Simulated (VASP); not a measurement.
Set up this calculation in VASP 6.6.1, as the native input.

- Task: density of states
- Functional: LDA
- Potentials or basis: VASP PAW LDA potentials, release 64 (Cu, F)
- Cutoff: 520 eV
- k mesh: 10 × 10 × 6
- Occupations: fermi-dirac, width 0.05 eV
- Spin: no spin polarisation
- k mesh for the DOS: 15 × 15 × 9
- Occupations for the DOS: tetrahedron
- Further INCAR settings: ALGO = Normal; EDIFF = 1e-06; NBANDS = 20

Crystal: CuF2.

```
Cu F
1.0
     2.93669    0.00000    0.00000
    -1.46835    2.54325    0.00000
     0.00000    0.00000    4.73749
Cu F
1 2
Cartesian
  0.0000 0.0000 0.0000
  0.0000 1.6955 1.1938
  1.4683 0.8477 3.5436
```

The cell comes from a database or a generator and needn't be the stable form of this composition.

The input as run:

POSCAR

```
CuF2
1.0
    2.9366921300      0.0000000000      0.0000000000
   -1.4683460700      2.5432499900      0.0000000000
    0.0000000000      0.0000000000      4.7374939100
Cu F
1 2
Direct
    0.0000000000      0.0000000000      0.0000000000
    0.3333333333      0.6666666667      0.2520000000
    0.6666666667      0.3333333333      0.7480000000
```

INCAR.step1

```
PREC = Accurate
ENCUT = 520
EDIFF = 1E-6
ISMEAR = -1
SIGMA = 0.05
LREAL = False
LASPH = True
NELM = 100
ALGO = Normal
ISIF = 2
LWAVE = False
LCHARG = True
LMAXMIX = 4
NBANDS = 20
```

KPOINTS.step1

```
Automatic mesh
0
Gamma
  10 10 6
```

INCAR.step2

```
PREC = Accurate
ENCUT = 520
EDIFF = 1E-6
ISMEAR = -5
SIGMA = 0.05
LREAL = False
LASPH = True
NELM = 100
ALGO = Normal
ISIF = 2
LWAVE = False
LCHARG = False
LMAXMIX = 4
LORBIT = 10
NBANDS = 20
NEDOS = 2001
ICHARG = 11
```

KPOINTS.step2

```
Automatic mesh
0
Gamma
  15 15 9
```

Potentials or basis: VASP PAW LDA potentials, release 64 (Cu, F).

The run is started by

```sh
$ cat potpaw_LDA.64/Cu/POTCAR potpaw_LDA.64/F/POTCAR > POTCAR
$ cp INCAR.step1 INCAR
$ cp KPOINTS.step1 KPOINTS
$ mpirun -np 1 vasp_std > vasp.out
$ cp INCAR.step2 INCAR
$ cp KPOINTS.step2 KPOINTS
$ mpirun -np 1 vasp_std > vasp.out
```

Results of the run:

| Item | Value |
| --- | --- |
| Valence electrons inside the program's atomic spheres | Cu 9.67; F 5.99 |

Caveat: an odd number of electrons without spin polarisation forces a metal; a magnetic or distorted state may lie lower; the run has no spin polarisation; semilocal functionals often make such compounds metallic where correlation or magnetic order opens a gap, which also shifts bond lengths.

Run time: 41 s on 1 thread of Intel(R) Xeon(R) 6975P-C (Granite Rapids), on a shared host, peak memory 0.24 GiB.
